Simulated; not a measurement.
All numbers below come from an electronic-structure code, DFT PBE, scalar-relativistic, plane waves, PAW. All cells share a 420 eV cutoff and Γ-centred k meshes spaced at most about 0.3 Å⁻¹ (about 0.25 or finer for metals, 2π included). No spin polarisation in the final relaxations.

Temperature and zero-point effects are left out. All come from trial cells, and lower structures may exist.

Problem. Order these relaxed structures of CdSb₃O by energy, lowest first, with the energy over the lowest of them.
A.

```
Cd Sb O
1.0
     4.85549    0.00000    0.00000
     0.00000    4.85549    0.00000
     0.00000    0.00000    4.85549
Cd Sb O
1 3 1
Direct
  0.00000 0.00000 0.00000
  0.00000 0.50000 0.50000
  0.50000 0.00000 0.50000
  0.50000 0.50000 0.00000
  0.50000 0.50000 0.50000
```

B.

```
Cd Sb O
1.0
     3.26447    0.00000    0.00000
     0.00000    3.26447    0.00000
     0.00000    0.00000   12.18348
Cd Sb O
1 3 1
Cartesian
  1.6322 1.6322 0.0000
  0.0000 0.0000 6.0917
  1.6322 1.6322 2.8139
  1.6322 1.6322 9.3696
  1.6322 1.6322 6.0917
```

C.

```
Cd Sb O
1.0
     6.24301    0.00000    0.00000
    -3.12150    5.40660    0.00000
     0.00000    0.00000    3.92907
Cd Sb O
1 3 1
Direct
  0.00000 0.00000 0.50000
  0.50000 0.00000 0.00000
  0.00000 0.50000 0.00000
  0.50000 0.50000 0.00000
  0.00000 0.00000 0.00000
```

D.

```
Cd Sb O
1.0
     3.26251    1.88361    3.17812
    -3.26251    1.88361    3.17812
     0.00000   -3.76722    3.17812
Cd Sb O
1 3 1
Cartesian
  0.0000 0.0000 0.0000
  0.0000 1.8836 3.1781
  -1.6313 -0.9418 3.1781
  1.6313 -0.9418 3.1781
  0.0000 0.0000 4.7672
```

Solution. B (0 meV/atom), D (40 meV/atom), A (60 meV/atom), C (211 meV/atom). Forms: B P4/mmm; D R-3m; A antiperovskite type, Pm-3m; C P6/mmm. Counting Cd or Sb atoms around O (for each partner element, those within 1.25 times its shortest distance or 1.15 times the sum of covalent radii, where it is the nearest in units of that sum or under 1.3; the shortest distance is added where it is long for a bond): B has O 4; D has O 6 from 2.5 Å; A has O 6 from 2.4 Å; C has O 2.

No dispersion correction is applied, so the spacing and binding between layers, chains or molecules are poorly described (P4/mmm, P6/mmm), and this can change margins and order among such cells. These runs have no spin–orbit coupling, which can matter for Sb. A magnetic state wasn't ruled out in cells without spin, among them P6/mmm. Cells relaxed within their symmetry can be saddle points. Some structure types and database cells were kept out of the candidates from the start, so a known form may be missing.

Time and hardware: 4 of the runs behind this (PBE cell relaxation; inputs of 5 atoms) took 25 s to 2.2 min of wall time each, on one thread of Intel Xeon 6975P-C (Granite Rapids). Launch command: `dft run input.yaml --threads 1 --pin off --max-ram 2560MiB --backend cpu --events-out ev --progress --plain --runs-dir out`. The hosts were shared, and the program was a development build.
